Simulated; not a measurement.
Here is an unrelaxed guess for Mg₂ZnTe₃.

Space group P-3m1 (No. 164). a = 4.161 Å, b = 4.161 Å, c = 20.325 Å, α = 90.00°, β = 90.00°, γ = 120.00°
```tsv
atom	site	symmetry	x	y	z
Mg	1a	-3m.	0.0000	0.0000	0.0000
Mg	2c	3m.	0.0000	0.0000	0.8333
Mg	1b	-3m.	0.0000	0.0000	0.5000
Zn	2c	3m.	0.0000	0.0000	0.3333
Te	2d	3m.	0.3333	0.6667	0.9167
Te	2d	3m.	0.3333	0.6667	0.2500
Te	2d	3m.	0.3333	0.6667	0.5833
```

Level of theory: DFT PBE, scalar-relativistic, plane waves, PAW. Plane waves to 420 eV, a k mesh through Γ of 6×6×1 on the computed 12-atom cell and Gaussian smearing (0.10 eV); no spin polarisation.

The zero of energy is the elements' standard structures at the same level; no fitted shifts are applied.

Problem. How far from equilibrium is it?

Solution. The pressure is 1.1 GPa (the mean over three directions, positive in compression), the largest force is 0.43 eV/Å, and the energy is −0.58 eV/atom against the elements. The shortest distance is 2.94 Å.

Problem. How much does it gain on relaxing, and where does it end?

Solution. Relaxing gains under 0.1 eV/atom (the start's value is from the coarse mesh, so the gain is rough) in 8 ionic steps and ends at −0.59 eV/atom on the finer mesh. The symmetry stays P-3m1 (No. 164). The volume per atom grows by 2.0 %, from 25.4 to 25.9 Å³. The shortest distance goes from 2.94 Å (Mg–Te and Zn–Te) to 2.91 Å (Zn–Te). Conventional cell: a = 4.202 Å, c = 20.321 Å. Mg on a site of symmetry -3m has 6 Te at 2.98 Å and 2 Mg at 3.46 Å; Zn has 6 Te at 2.91 Å and 2 Mg at 3.35 Å; around Te on its first site lie 6 Mg at 2.98 Å; 4 more sites not described.

The last run used a 12×12×2 mesh (in the run's order of axes) for its 12-atom cell and Gaussian smearing of 0.10 eV. Spin–orbit coupling, which can matter for Te, is left out. The reference form of Te is held partly by dispersion forces, which this level lacks. The relaxation can't lower the symmetry of the start. A structure relaxed within its symmetry needn't be a true minimum.

Wall-clock times with 12 atoms in the input, where recorded: PBE single point, 29 s; PBE cell relaxation (2 runs), 2 to 9.4 min each. They ran on one thread of Intel Xeon at 2.5 GHz (Skylake/Cascade Lake). Launch command: `dft run input.yaml --threads 1 --pin off --max-ram 2560MiB --backend cpu --events-out ev --progress --plain --runs-dir out`. This isn't a like-for-like benchmark. The hosts were shared, so the times are rough. The program was a development build.
